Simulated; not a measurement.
# Li3LaTe: rattling a relaxed structure

The structure comes from a generated guess, relaxed at this level; another structure or a mixture of phases may lie lower.

These are results of DFT PBE, scalar-relativistic, plane waves, PAW, not measurements. Plane waves to 420 eV, a k mesh through Γ of 12×12×12 on the computed 5-atom cell and Gaussian smearing (0.10 eV); no spin polarisation.

The cell below (5 atoms, space group I4mm (No. 107)) is relaxed within its symmetry.

```
Li La Te
1.0
    -2.18327    2.18327    6.41496
     2.18327   -2.18327    6.41496
     2.18327    2.18327   -6.41496
Li La Te
3 1 1
Direct
  0.40890 0.40890 0.00000
  0.26669 0.76669 0.50000
  0.76669 0.26669 0.50000
  0.03077 0.03077 0.00000
  0.62095 0.62095 0.00000
```

For the test a repeat of it with 10 atoms (edges 4.37, 7.12, 8.73 Å) was strained at random (σ = 1.5 % a component), the atoms were moved at random (σ = 0.10 Å), and all was relaxed again on a coarse 6×6×4 mesh (in the run’s order of axes) with 0.20 eV smearing, with no symmetry imposed.

Spin–orbit coupling, which can matter for Te, is left out.

Question: What happens?

Answer: It returns, within 1 meV/atom of the unmoved cell on that mesh and with the same symmetry when read at 0.1 Å (Cm at 0.01 Å, so small strains and shifts remain). So it is stable against the distortions that fit this cell and that this random move excites. Modes that don't fit the cell aren't tested.

Wall-clock times, where recorded: PBE single point (10 atoms), 19 s; PBE cell relaxation (2 runs, 5 to 10 atoms), 38 s to 3.1 min each. They ran on one thread of AMD EPYC 9R45 (Zen 5). Launch command: `dft run input.yaml --threads 1 --pin off --max-ram 3072MiB --backend cpu --events-out ev --progress --plain --runs-dir out`. Each time covers all that its run computed. The hosts were shared, and the program was a development build.
